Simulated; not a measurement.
Calculated 119Sn Mössbauer parameters for SnO

Cell: a COD entry, ions relaxed with PBE at fixed cell.

```
Sn O
1.0
     2.50000   -2.86000    0.00000
     2.50000    2.86000    0.00000
     0.00000    0.00000   11.12000
Sn O
4 4
Direct
  0.00006 0.99994 0.98582
  0.99994 0.00006 0.48582
  0.49968 0.50032 0.27117
  0.50032 0.49968 0.77117
  0.99981 0.50000 0.37851
  0.00019 0.50000 0.87851
  0.50000 0.00019 0.37851
  0.50000 0.99981 0.87851
```

Atoms are numbered from 1 in the order listed; like atoms form one site, named after its first atom.

The numbers come from a DFT calculation (r2SCAN, plane waves and PAW, scalar-relativistic, 500 eV cutoff, Γ-centred 8×8×3 k-points, Fermi–Dirac smearing 0.02 eV).

Isomer shifts (against SnO₂) follow from the electron density at the nucleus, δ = α(ρ − ρ₀), with α = 0.093 mm s⁻¹ a₀³ and ρ₀ = 183072.84 a₀⁻³ from a line fitted to 8 measured compounds at this level of theory (rms miss 0.14 mm/s). ΔE_Q = ½eQV_zz(1 + η²/3)^½ with Q = -0.132 b for the 23.9 keV state.

Task: Where do the absorption lines lie?

Result: Sn (4 atoms a cell): δ = 2.80, |ΔE_Q| = 1.65 mm/s, a doublet at 1.98 and 3.63 mm/s.

At this cell the r2SCAN pressure is -1.5 GPa (principal stresses up to 11 GPa in size), so it isn't the equilibrium cell of r2SCAN. The entry's cell may itself be off. The largest force is 0.5 eV/Å, so the atoms aren't at the calculated equilibrium and relaxing them would move these values. Without spin–orbit coupling (the program notes it for Sn) the gradients can shift by some per cent, and by up to a factor of two, as the program warns. With these PAW files V_zz is typically within 2 to 3 % of all-electron values, but misses above 10 % occur on Sn. The database positions were far from equilibrium, so the relaxed structure may not be the compound's real one.

Time and hardware: the run behind this (8 atoms in its input) took 44 s (wall time) on one thread of Intel Xeon 6975P-C (Granite Rapids), with a peak memory of 0.82 GiB. Command: `dft run input.yaml --threads 1 --pin off --max-ram 3072MiB --backend cpu --events-out ev --progress --plain --runs-dir out`. The host was shared with other jobs. The program was a development build.
